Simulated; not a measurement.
# Trial structures of SrInH3: starts and ends

Method: DFT PBE, scalar-relativistic, plane waves, PAW. All cells share a 420 eV cutoff and Γ-centred k meshes spaced at most about 0.3 Å⁻¹ (about 0.25 or finer for metals, 2π included). No spin polarisation in the final relaxations.

Each guess was relaxed in cell and atoms at zero pressure, within the symmetry of its start. These are static total energies at zero pressure. Coordination counts H atoms around In and Sr (those within 1.25 times the shortest such distance or 1.15 times the sum of covalent radii; a plus sign parts nearer from farther groups; the shortest distance is added where it is long for a bond).

| guess | made from | start group | V start (Å³/atom) | end group | V end (Å³/atom) | coordination at the end | gap on mesh (eV) | E over the lowest end (meV/atom) |
| --- | --- | --- | --- | --- | --- | --- | --- | --- |
| 1 | random cell | P6/mmm | 19.2 | P6/mmm | 20.3 | Sr 12+12 from 4.1 Å, In 6 | 0 | 623 |
| 2 | Ca3TlN type | Pm-3m | 16.8 | ? | ? | ? | ? | ? |
| 3 | CsSnCl3 type | Pm-3m | 15.8 | Pm-3m (cubic perovskite) | 15.6 | Sr 12, In 6 | 0 | 64 |
| 4 | KAgF3 type | Cmmm | 13.9 | Cmmm | 15.9 | Sr 2+8, In 6 | 0 | 29 |
| 5 | random cell | P4/mmm | 18.7 | P4/mmm | 15.6 | Sr 12, In 6 | 0 | 64 |
| 6 | SrZrO3 type | P4mm | 15.9 | P4mm | 16.8 | Sr 4, In 1+4 | 0 | 0 |

Guess 2 as it starts:

```
Sr In H
1.0
     4.37576    0.00000    0.00000
     0.00000    4.37576    0.00000
     0.00000    0.00000    4.37576
Sr In H
1 1 3
Direct
  0.50000 0.50000 0.50000
  0.00000 0.00000 0.00000
  0.50000 0.50000 0.00000
  0.50000 0.00000 0.50000
  0.00000 0.50000 0.50000
```

**Question.** Predict the end of this guess and its energy over the lowest end.

**Answer.** It ends in the cubic perovskite type, space group Pm-3m (No. 221), with a = 4.662 Å, 20.3 Å³/atom and a gap of 0.37 eV. It lies 40 meV/atom over the lowest end, above guess 4 and below guess 3. Counting H atoms around In and Sr, this end has Sr 6, In 12 from 3.3 Å and the lowest (guess 6) has Sr 4, In 1+4.

```
Sr In H
1.0
     4.66201    0.00000    0.00000
     0.00000    4.66201    0.00000
     0.00000    0.00000    4.66201
Sr In H
1 1 3
Direct
  0.50000 0.50000 0.50000
  0.00000 0.00000 0.00000
  0.50000 0.50000 0.00000
  0.50000 0.00000 0.50000
  0.00000 0.50000 0.50000
```

Energies over the elements count from the elements' standard structures at the same level (H₂ as a molecule), with no fitted energy shifts.

**Question.** Is the lowest end bound against the elements?

**Answer.** Too close to call: its formation energy is +0.02 eV/atom. The formation energy is too near zero to say whether this cell lies below the elements.

For metals, differences of a few meV/atom aren't resolved. Kohn–Sham gaps at this level usually fall short of measured ones. With hydrogen, zero-point motion can shift formation energies by some tens of meV/atom. Cells relaxed within their symmetry can be saddle points. A lower structure may well exist outside this small set. Some candidate types were left out of the draw beforehand, so a known form may be missing.

Timing: 6 of the runs behind this (PBE cell relaxation; inputs of 5 atoms) needed 10 s to 2.5 min of wall time each (median 39 s), on one thread of Arm Neoverse V2. Launch command: `dft run input.yaml --threads 1 --pin off --max-ram 2560MiB --backend cpu --events-out ev --progress --plain --runs-dir out`. The hosts were shared with other jobs. The program was a development build.
